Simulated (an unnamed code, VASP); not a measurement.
## Cross-check of AlGa5P6 between VASP and the unnamed code

Aim: how closely do two programs agree when they are given the same cell, functional and k mesh? The cell is taken from a series of runs on this material, whose earlier steps may have relaxed, scaled, displaced or heated it; both programs get it as it stands.

Calculated with the unnamed code; plane waves, with VASP 6.6.1 beside it; PBEsol, spin-orbit coupling.

## (1) The structure

The cell holds 12 atoms: 5 Ga, 6 P and 1 Al. Its edges and angles: a = 3.853 Å, b = 3.853 Å, c = 16.310 Å, α = 90.0°, β = 90.0°, γ = 90.0°. It derives from GaP. The structure's axis is c.

## (2) the unnamed code: single point, PBEsol, spin-orbit coupling

The unnamed code runs on its PAW fully relativistic soft_1 files.

A single point takes one fixed geometry, so differences don't come from the geometry; what else differs is listed under the comparison.

input.yaml

```yaml
crystal:
  lattice:
    - [3.8531237475, 0.0, 0.0]
    - [0.0, 3.8531242371, 0.0]
    - [0.0, 0.0, 16.3099893427]
  atoms:
    - { symbol: Ga, position: [0.0, 0.0, 0.0423043212] }
    - { symbol: P, position: [0.5, 0.0, 0.1255139933] }
    - { symbol: Ga, position: [0.5, 0.5, 0.2086568098] }
    - { symbol: P, position: [0.0, 0.5, 0.2918236953] }
    - { symbol: Ga, position: [0.0, 0.0, 0.3749936069] }
    - { symbol: P, position: [0.5, 0.0, 0.4581635355] }
    - { symbol: Ga, position: [0.5, 0.5, 0.5413304302] }
    - { symbol: P, position: [0.0, 0.5, 0.6244731346] }
    - { symbol: Ga, position: [0.0, 0.0, 0.7076828748] }
    - { symbol: P, position: [0.5, 0.0, 0.7912031345] }
    - { symbol: Al, position: [0.5, 0.5, 0.8749937784] }
    - { symbol: P, position: [0.0, 0.5, 0.9587842388] }
kpoints:
  mp_grid: { grid: [6, 6, 2] }
  band_path:
    path:
      - [0.0, 0.0, 0.0]
      - [0.0, 0.5, 0.0]
      - [0.5, 0.5, 0.0]
      - [0.0, 0.0, 0.5]
      - [0.0, 0.5, 0.5]
      - [0.5, 0.5, 0.5]
    npoints: 1
hamiltonian:
  xc: pbesol
  pseudopotentials: { kind: paw_fr, paw: { folder: soft_1 }, xc_functional: pbe }
scf:
  occupations: { method: fixed }
  n_extra_bands: 16
magnetization:
  noncollinear: true
  spin_orbit: true
output:
  eigenvalues: true
  forces: true
  stress: true
```

On the command line:

```bash
$ dft run input.yaml --threads 3 --pin off --max-ram 92160MiB --backend cuda --events-out ev --progress --plain --runs-dir out --devices 1 --max-vram 13GiB
```

Output:

```text
Warning: the atoms were moved onto the symmetric positions of the space group found under crystal.symmetry.tolerance 1.0e-5 (fractional; no operation is sought that the atoms, as they stand in a round, miss by more than twice it, and no atom is moved by as much as it), and the run uses the moved positions. Before a round's move an operation carried an atom to 4.86e-6 Å from where it should land, the largest such dist [...]
scf.n_extra_bands = 16 over 98 filled bands (N_el = 98.0): the run solves 114 bands
GPUs: using 1 of 1 available (devices: 1).
Engine: dft, x86_64-unknown-linux-gnu
Pseudopotentials: kind: paw_fr
Pseudopotential: Ga, paw, valence charge 13, recommended cutoff 420 eV (normal), soft_1/Ga.paw
Pseudopotential: P, paw, valence charge 5, recommended cutoff 420 eV (normal), soft_1/P.paw
Pseudopotential: Al, paw, valence charge 3, recommended cutoff 420 eV (normal), soft_1/Al.paw
Functional definition: PBEsol
  exchange = pbesol_x
  correlation = pbesol_c
non-collinear run that drives no moment, with spin-orbit: no starting moment large enough to seed its density (crystal.atoms[].spin), no starting occupations that ask for one, no magnetisation constraint and no magnetic field, so the semilocal B_xc is pinned to zero
device memory: the entry about to start is reckoned to put 7.4 GiB on a device that reports 45.2 GiB free (of which the cap on the GPU budget leaves the run 13.0 GiB)
GPU FFT provider: cuFFT
GPU libraries: cuBLAS 13.8.2, cuFFT 12.4.0, cuSOLVER 12.3.4
Crystal: 12 atoms, lattice volume = 242.147 Å³
Basis set: ecut = 420 eV, 4743 PW (Γ), exchange–correlation on 54×54×240 points (8 copies of the dense FFT grid, shifted against one another)
Bands: 114, of which v1, the nominal top of the filled ones, is band 98 counted from 1 (97 counted from 0)
Symmetry: 8 space group operations + 8 with time reversal
Magnetic group: BNS 115.284 (UNI 944), of the structure as read, at distance tolerance 6.2e-5 Å
k-points: 20 of 72
Projection manifold: j_resolved (fully-relativistic pseudo-atomic orbitals)
[...]
SCF iter   6: F=—  HF=-23686.396346 eV  |F-HF|=—  |Δ(HF+E_count)|=   1.67e-3  Δρ=1.79e-4  dr2=1.39e-4  dr2_m=0.00e0 (ungated)  ethr=2.58e-6  |M|=0.00e0 ∫|m|=0.00e0 μB  |m|>n=0.0e0 m-floor=0.0e0 τ_xc=0.0e0  β_m=0.83  ⟨swp⟩=3.1  Hψ=4148  notcnv=0  defer=240
SCF iter   7: F=—  HF=-23686.396258 eV  |F-HF|=—  |Δ(HF+E_count)|=   8.81e-5  Δρ=4.55e-5  dr2=1.87e-5  dr2_m=0.00e0 (ungated)  ethr=1.42e-7  |M|=0.00e0 ∫|m|=0.00e0 μB  |m|>n=0.0e0 m-floor=0.0e0 τ_xc=0.0e0  β_m=0.80  ⟨swp⟩=2.1  Hψ=2946  notcnv=0  defer=236
SCF iter   8: F=—  HF=-23686.396350 eV  |F-HF|=—  |Δ(HF+E_count)|=   9.25e-5  Δρ=2.13e-5  dr2=1.18e-6  dr2_m=0.00e0 (ungated)  ethr=1.90e-8  |M|=0.00e0 ∫|m|=0.00e0 μB  |m|>n=0.0e0 m-floor=0.0e0 τ_xc=0.0e0  β_m=0.90  ⟨swp⟩=3.1  Hψ=4504  notcnv=0  defer=236
SCF iter   9: F=—  HF=-23686.396352 eV  |F-HF|=—  |Δ(HF+E_count)|=   1.47e-6  Δρ=7.66e-6  dr2=1.79e-7  dr2_m=0.00e0 (ungated)  ethr=1.21e-9  |M|=0.00e0 ∫|m|=0.00e0 μB  |m|>n=0.0e0 m-floor=0.0e0 τ_xc=0.0e0  β_m=0.92  ⟨swp⟩=2.0  Hψ=4064  notcnv=0  defer=236
SCF iter  10: F=—  HF=-23686.396352 eV  |F-HF|=—  |Δ(HF+E_count)|=   9.05e-8  Δρ=5.30e-6  dr2=4.40e-8  dr2_m=0.00e0 (ungated)  ethr=1.02e-10  |M|=0.00e0 ∫|m|=0.00e0 μB  |m|>n=0.0e0 m-floor=0.0e0 τ_xc=0.0e0  β_m=0.72  ⟨swp⟩=16.7  Hψ=13097  notcnv=0
SCF iter  11: F=-23686.396352 eV  HF=-23686.396352 eV  |F-HF|=2.07e-9  |Δ(HF+E_count)|=   3.92e-8  Δρ=8.56e-7  dr2=2.17e-9  dr2_m=0.00e0 (ungated)  ethr=4.49e-11  |M|=0.00e0 ∫|m|=0.00e0 μB  |m|>n=0.0e0 m-floor=0.0e0 τ_xc=0.0e0  ⟨swp⟩=4.0  Hψ=8016  notcnv=0
SCF 1 converged in 11 iterations: F = -23686.396352 eV  dr2 = 2.17e-9
  greatest PAW one-centre occupation: 0.994 electrons in one spin orbital (limit 2), on the Ga atom at site 8 (counted from 0), in its partial waves of l = 2
device memory: the entry about to start is reckoned to put 4.6 GiB on a device that reports 53.5 GiB free (of which the cap on the GPU budget leaves the run 13.0 GiB)
NSCF: frozen V_eff on 6 k-points
SCF converged after 11 iterations
Magnetization: |M| = 0.0000 μB,  M = (+0.0000, +0.0000, +0.0000) μB
Absolute magnetization: 0.0000 μB (∫|m|)
  site 0: m = (+0.0000, +0.0000, +0.0000) μB, |m| = 0.0000 μB  (R = 0.97 Å)
  site 1: m = (+0.0000, +0.0000, +0.0000) μB, |m| = 0.0000 μB  (R = 0.97 Å)
  site 2: m = (+0.0000, +0.0000, +0.0000) μB, |m| = 0.0000 μB  (R = 0.97 Å)
  site 3: m = (+0.0000, +0.0000, +0.0000) μB, |m| = 0.0000 μB  (R = 0.97 Å)
  site 4: m = (+0.0000, +0.0000, +0.0000) μB, |m| = 0.0000 μB  (R = 0.97 Å)
  site 5: m = (+0.0000, +0.0000, +0.0000) μB, |m| = 0.0000 μB  (R = 0.97 Å)
  site 6: m = (+0.0000, +0.0000, +0.0000) μB, |m| = 0.0000 μB  (R = 0.97 Å)
  site 7: m = (+0.0000, +0.0000, +0.0000) μB, |m| = 0.0000 μB  (R = 0.97 Å)
  site 8: m = (+0.0000, +0.0000, +0.0000) μB, |m| = 0.0000 μB  (R = 0.97 Å)
  site 9: m = (+0.0000, +0.0000, +0.0000) μB, |m| = 0.0000 μB  (R = 0.97 Å)
  site 10: m = (+0.0000, +0.0000, +0.0000) μB, |m| = 0.0000 μB  (R = 0.97 Å)
  site 11: m = (+0.0000, +0.0000, +0.0000) μB, |m| = 0.0000 μB  (R = 0.97 Å)
Free energy (F): -23686.396352 eV
Harris-Foulkes:  -23686.396352 eV  (|F-HF|=2.07e-9)
Internal energy: -23686.396352 eV  (E = F + TS)
E sigma→0 (E₀):  -23686.396352 eV
Fermi energy:    6.723854 eV
--- Per-component energies (eV) ---
  E_band       = -307.866238
  E_kinetic    = 995.846742
  E_local      = -9889.346268  (includes V_loc(G=0)·N_el)
  E_nonlocal   = -251.733937
  E_hartree    = 5802.611324
  E_xc         = -785.422606
  E_vxc        = -677.238015  (∫ρ·V_xc dr)
  E_paw        = -13480.417723  (= ΣΔE_a)
  E_vpaw       = -2090.616658  (= ΣTr[D̂ρ^β])
  E_aug_tail   = -0.001053  (compensation charges beyond the density's cutoff)
  E_ewald      = -6082.557480
  E_core_change = 4.624649  (= ΣΔE_core)
  E_smearing   = -0.000000  (= −TS)
  E_closure    = 0.000000  (closes the sum)
  Σ components = -23686.396352   (vs F -23686.396352, Δ=0.00e0)
--- Forces (eV/Å), atoms counted from 1 ---
  atom   1  Ga     0.00000000     0.00000000    -0.00074115
  atom   2  P      0.00000000     0.00000000    -0.00033526
  atom   3  Ga     0.00000000     0.00000000     0.00009626
  atom   4  P      0.00000000     0.00000000     0.00006104
  atom   5  Ga     0.00000000     0.00000000     0.00000000
  atom   6  P      0.00000000     0.00000000    -0.00006104
  atom   7  Ga     0.00000000     0.00000000    -0.00009626
  atom   8  P      0.00000000     0.00000000     0.00033526
  atom   9  Ga     0.00000000     0.00000000     0.00074115
  atom  10  P      0.00000000     0.00000000    -0.00012790
  atom  11  Al     0.00000000     0.00000000     0.00000000
  atom  12  P      0.00000000     0.00000000     0.00012790
  max |Σ_I F_I| component: 9.69e-27 eV/Å
--- Stress (GPa, compression-positive) ---
       -0.020036       0.000000       0.000000
        0.000000      -0.020036       0.000000
        0.000000       0.000000      -0.021685
  P = ⅓ Tr σ = -0.0206 GPa (-0.206 kbar)
--- Band table (eV; the first three rows and the last of 20) ---
  k-point 0: bands = [... 94 lower, 6.7212, 6.7212, 6.7239, 6.7239, 8.1571, 8.1571, 8.3596, 8.3596, ... 12 higher]
  k-point 1: bands = [... 94 lower, 6.4263, 6.4263, 6.4655, 6.4655, 8.1071, 8.1071, 8.2442, 8.2442, ... 12 higher]
  k-point 2: bands = [... 94 lower, 6.0601, 6.0753, 6.5928, 6.5962, 8.5103, 8.5112, 8.9622, 8.9624, ... 12 higher]
  k-point 19: bands = [... 94 lower, 3.8732, 3.8732, 3.8810, 3.8810, 8.6099, 8.6099, 8.6236, 8.6236, ... 12 higher]
```

Run time: 16 s. Hardware: 1 × NVIDIA H100 80GB HBM3 (shared by up to 6 runs) with 3 threads of AMD EPYC 7R13 (Zen 3), shared host; peak memory 1.1 GiB.

Reading the cycles: dr2 is the Hartree energy of the density residual (eV), the measure of convergence; HF is the Harris–Foulkes estimate of the energy, which meets the free energy F at convergence.

[end of part 1 of 2]

[Lines on the potential files, build, host, timing and source positions are cut from VASP's logs without a mark.]

[Logs are printed without paths, hosts, clocks, repeated set-up lines and the standing remarks that a program may print on its own settings, such as how far it seeks lower states.]

[Hosts, paths, dates, database ids (printed as entryN), source tags and the programs' standing remarks are cut or masked in the printed files.]

[VASP runs that did not converge can be left out without a line of their own.]
